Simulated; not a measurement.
Theory: DFT PBE, scalar-relativistic, plane waves, PAW. All cells share a 420 eV cutoff and Γ-centred k meshes spaced about 0.3 Å⁻¹ or finer (0.25 for metals, 2π included). No spin polarisation.

All energies are static (0 K, no zero-point motion).

Compare these two cells of AsSe₃, each relaxed at this level.

A.

```cif
data_structure
_symmetry_space_group_name_H-M 'P-3'
_symmetry_Int_Tables_number 147
_cell_length_a 8.0469
_cell_length_b 8.0469
_cell_length_c 4.4660
_cell_angle_alpha 90.000
_cell_angle_beta 90.000
_cell_angle_gamma 120.000
_cell_volume 250.44
loop_
_atom_site_label
_atom_site_type_symbol
_atom_site_symmetry_multiplicity
_atom_site_Wyckoff_symbol
_atom_site_fract_x
_atom_site_fract_y
_atom_site_fract_z
_atom_site_occupancy
As1 As 2 d 0.33333 0.66667 0.60039 1
Se1 Se 6 g 0.40305 0.35705 0.14019 1
```

B.

```cif
data_structure
_symmetry_space_group_name_H-M 'R-3m:H'
_symmetry_Int_Tables_number 166
_cell_length_a 3.7937
_cell_length_b 3.7937
_cell_length_c 49.3368
_cell_angle_alpha 90.000
_cell_angle_beta 90.000
_cell_angle_gamma 120.000
_cell_volume 614.93
loop_
_atom_site_label
_atom_site_type_symbol
_atom_site_symmetry_multiplicity
_atom_site_Wyckoff_symbol
_atom_site_fract_x
_atom_site_fract_y
_atom_site_fract_z
_atom_site_occupancy
As1 As 6 c 0.66667 0.33333 0.70267 1
Se1 Se 6 c 0.00000 0.00000 0.73241 1
Se2 Se 6 c 0.33333 0.66667 0.80191 1
Se3 Se 3 a 0.00000 0.00000 0.00000 1
Se4 Se 3 b 0.66667 0.33333 0.83333 1
```

**Question.** Which form is favoured at zero pressure, and by what margin per atom?

**Answer.** B is lower, by 75 meV/atom. A has space group P-3 (No. 147), 31.3 Å³/atom and a gap of 0.37 eV on its mesh; B has space group R-3m (No. 166), 25.6 Å³/atom and a gap of 0.41 eV. Counting Se atoms around As (those within 1.25 times the shortest such distance or 1.15 times the sum of covalent radii), A has As 3 and B has As 6. A holds Se–Se pairs (shortest 2.39 Å); in B the shortest Se–Se distance is 2.68 Å, near bonding range too. In A, As has 3 Se at 2.51 Å; around Se lie 1 Se at 2.39 Å and 1 As at 2.51 Å. In B, around As lie 3 Se at 2.64 Å and 3 Se at 2.82 Å; Se on a site of symmetry 3m has 3 As at 2.64 Å; Se on a second site of symmetry 3m has 3 Se at 2.68 Å; 2 more sites not described. Both come from trial cells of a structure search.

No dispersion correction is applied, so the spacing and binding between layers, chains or molecules are poorly described (P-3, R-3m), and this can change margins and order among such cells. Kohn–Sham gaps at this level usually fall short of measured ones. Small gaps are read on the mesh alone, and bands can cross between its points. With atoms moved at random, A came back. B had no clear such test and can be a saddle point.

Of two of the runs behind this (PBE cell relaxation; inputs of 8 atoms), the shorter needed 11 min of wall time and the longer 14 min, on one thread of Intel Xeon Platinum 8375C (Ice Lake). Launch command: `dft run input.yaml --threads 1 --pin off --max-ram 2560MiB --backend cpu --events-out ev --progress --plain --runs-dir out`. The hosts were shared, so the times are rough. The program was a development build.
